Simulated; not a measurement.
**C started on a Pb site in rocksalt PbSe, 64 atoms, charge 0**

All numbers come from an electronic-structure code (PAW, plane waves, no spin–orbit coupling) at the single k point (¼, ¼, ¼) without its symmetry partners. The atoms were relaxed with PBEsol in a fixed cell; other functionals are single points on those atoms unless said otherwise. The valence top and gap of the host come from the perfect supercell at Γ, which can miss a band edge that doesn't fold there, PBEsol gap 0.11 eV, HSE06 gap 0.71 eV, r²SCAN gap 0.52 eV.

Relaxed structure:

```xyz
64
Lattice="12.2000 0.0000 0.0000 0.0000 12.2000 0.0000 0.0000 0.0000 12.2000" Properties=species:S:1:pos:R:3 pbc="T T T"
Se    3.0559    0.0194    0.0147
Se    3.0586    0.0434    6.1105
Se    3.0598    6.1149    0.0387
Se    2.8944    6.1381    6.1343
Se    9.1574    0.0107    0.0054
Se    9.1653   12.1655    6.1045
Se    9.1662    6.1097   12.1598
Se    8.5853    6.0083    6.0039
Se    0.0123    3.0622   12.1944
Se    0.0412    3.0568    6.0908
Se   12.1969    9.1601    0.0144
Se   12.1658    9.1517    6.1107
Se    6.1163    3.0934   12.1582
Se    6.1942    3.6789    5.9994
Se    6.0987    9.1767    0.0512
Se    6.0648    9.3089    6.1418
Se    0.0121   12.1994    3.0572
Se   12.1967    0.0197    9.1554
Se    0.0410    6.0955    3.0510
Se   12.1662    6.1160    9.1468
Se    6.1158   12.1622    3.0877
Se    6.0984    0.0562    9.1720
Se    6.1921    6.0026    3.6745
Se    6.0646    6.1469    9.3030
Se    3.0775    3.0638    3.0595
Se    3.0540    3.0844    9.1496
Se    3.0543    9.1543    3.0798
Se    3.0298    9.1812    9.1767
Se    9.1748    3.0389    3.0332
Se    9.1499    3.0656    9.1215
Se    9.1505    9.1265    3.0601
Se    9.1268    9.1566    9.1507
Pb    0.0014   12.1849   12.1808
Pb    0.0238   12.1733    6.0956
Pb    0.0222    6.1009   12.1698
Pb    0.0241    6.0886    6.0845
Pb    6.0857   12.1590   12.1542
Pb    6.1050   12.1682    6.0763
Pb    6.1048    6.0805   12.1625
Pb    3.0497    3.0614   12.1804
Pb    3.0980    3.1624    6.0856
Pb    3.0414    9.1450    0.0130
Pb    3.0071    9.1825    6.1183
Pb    9.1598    3.0294   12.1504
Pb    9.2002    2.9843    6.0550
Pb    9.1252    9.1379   12.1751
Pb    9.0375    9.0959    6.0758
Pb    3.0487   12.1844    3.0570
Pb    3.0411    0.0169    9.1412
Pb    3.0957    6.0904    3.1573
Pb    3.0047    6.1225    9.1794
Pb    9.1605   12.1547    3.0242
Pb    9.1242   12.1792    9.1343
Pb    9.1969    6.0591    2.9803
Pb    9.0363    6.0800    9.0926
Pb    0.0228    3.0251    3.0201
Pb    0.0009    3.0567    9.1285
Pb    0.0013    9.1334    3.0517
Pb   12.1640    9.1432    9.1389
Pb    6.1156    2.9409    2.9348
Pb    6.1026    3.1341    9.0389
Pb    6.1029    9.0439    3.1288
Pb    6.0598    9.1392    9.1344
C     6.5524    5.6937    5.6864
```

Chemical potentials μ are those of reference phases of the elements at zero temperature by the same functional (the usual solids, diamond for C, grey Sn, and the molecules H2, N2, O2, F2, Cl2, Br2 and S8).

```csv
functional,E(defect) − E(host) − Σ nμ + q·E_VBM (eV),monopole (eV),alignment (eV),formation energy at E_F = VBM (eV),moment (μB),"wall time, shared host"
PBEsol,5.68,0.00,0.00,5.68,0 (no spin),13 s on NVIDIA GB200 (relaxation)
```

Problem. Estimate the formation energy and moment that HSE06 gives on these atoms.

Solution. 5.96 eV at E_F = VBM, moment 0 (no spin). r²SCAN gives 5.80 eV.

HSE06 one-electron levels near the gap (the ten most localised at most), from the host's valence top:

```csv
level (eV),spin,filling,atoms sharing it,element of the atom with most weight
-0.08,both,2.00,7.3,C
```

r²SCAN one-electron levels near the gap (the ten most localised at most), from the host's valence top:

```csv
level (eV),spin,filling,atoms sharing it,element of the atom with most weight
-0.01,both,2.00,6.9,C
```

All elements are taken at their own reference at once; growth conditions shift these energies, within the limits that competing phases set.

One k point and a cell of this size can leave errors of several tenths of an eV in such numbers.
